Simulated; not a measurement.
**Single run: ZrS2**

Launch command:

```bash
dft run input.yaml --threads 1 --pin off --max-ram 2560MiB --backend cpu --events-out ev --progress --plain --runs-dir out
```

The input file (plane waves):

```yaml
crystal:
  lattice:
    - [4.750632, 0.0, 0.0]
    - [-2.375316, 4.114171, 0.0]
    - [0.0, 0.0, 3.105491]
  atoms:
    - { symbol: S, position: [0.3333, 0.6667, 0.45] }
    - { symbol: S, position: [0.6667, 0.3333, 0.55] }
    - { symbol: Zr, position: [0.0, 0.0, 0.0] }
  symmetry: { tolerance: 0.0003 }
kpoints:
  mp_grid: { grid: [8, 8, 9], shift: [0, 0, 0] }
magnetization:
  spin_polarized: false
scf:
  occupations: { method: fermi_dirac }
  n_extra_bands: 16
hamiltonian:
  pseudopotentials: { kind: paw }
  xc: r2scan
basis:
  ecutwfc: 500
output:
  forces: true
  stress: true
  eigenvalues: true
```

Origin of the cell: a known structure type with other elements, at an estimated volume, so it need not be a known compound.

The smearing width isn't typed, so it takes its default of 0.1 eV.

Output (shortened):

```
SCF iter   1: F=—  HF=-6007.604016 eV  Δρ=1.45e-2  dr2=3.56e-1  dr2_τ=2.20e-2  defer=196
SCF iter   2: F=—  HF=-6007.595319 eV  Δρ=4.51e-3  dr2=1.14e-2  dr2_τ=7.62e-3  defer=396
SCF iter   3: F=—  HF=-6007.599978 eV  Δρ=1.94e-3  dr2=1.63e-3  dr2_τ=8.30e-5  defer=396
SCF iter   4: F=—  HF=-6007.600619 eV  Δρ=3.02e-4  dr2=8.03e-5  dr2_τ=8.31e-6  defer=396
SCF iter   5: F=—  HF=-6007.600614 eV  Δρ=5.17e-5  dr2=1.88e-6  dr2_τ=7.27e-8  defer=396
SCF iter   6: F=—  HF=-6007.600614 eV  Δρ=1.74e-5  dr2=2.52e-7  dr2_τ=1.16e-8
SCF iter   7: F=-6007.600614 eV  HF=-6007.600614 eV  Δρ=4.98e-6  dr2=1.30e-8  dr2_τ=5.24e-10
SCF 1 converged in 7 iterations: F = -6007.600614 eV  dr2 = 1.30e-8
SCF converged after 7 iterations
Free energy (F): -6007.600614 eV
Harris-Foulkes:  -6007.600614 eV  (|F-HF|=1.90e-9)
Internal energy: -6007.541483 eV  (E = F + TS)
E sigma→0 (E₀):  -6007.571049 eV
Entropy (-TS):   -0.059131 eV (-19.710 meV/atom)
Fermi energy:    10.048712 eV
--- Per-component energies (eV) ---
  E_band       = -128.636421
  E_kinetic    = 535.178624
  E_local      = -860.591148  (includes V_loc(G=0)·N_el)
  E_nonlocal   = 136.677779
  E_hartree    = 261.940717
  E_xc         = -335.404871
  E_vxc        = -394.697530  (∫ρ·V_xc dr)
  E_paw        = -4189.105204  (= ΣΔE_a)
  E_vpaw       = -90.174288  (= ΣTr[D̂ρ^β])
  E_aug_tail   = 0.000011  (compensation charges beyond the density's cutoff)
  E_vtau       = 21.090500  (kinetic-family band-sum trace: ∫τ·v_τ [+ j·A + Jᵃ·Aᵃ] dr)
  E_ewald      = -1555.853115
  E_core_change = -0.384275  (= ΣΔE_core)
  E_smearing   = -0.059131  (= −TS)
  Σ components = -6007.600614   (vs F -6007.600614, Δ=0.00e0)
--- Forces (eV/Å), atoms counted from 1 ---
  atom   1  S     -0.000000    -0.000000    -0.108313
  atom   2  S      0.000000     0.000000     0.108313
  atom   3  Zr    -0.000000     0.000000     0.000000
  max |Σ_I F_I| component: 3.70e-17 eV/Å
--- Stress (GPa, compression-positive) ---
      -16.326365       0.000000      -0.000000
       -0.000000     -16.326365      -0.000000
       -0.000000      -0.000000      -4.597368
  P = ⅓ Tr σ = -12.4167 GPa (-124.167 kbar)
```

Caveats: no moments, though an odd count or open d shells may carry them.

The run took 5.6 s on 1 thread of Intel(R) Xeon(R) 6975P-C (Granite Rapids), on a shared host, peak memory 0.59 GiB, from the program's own first density.
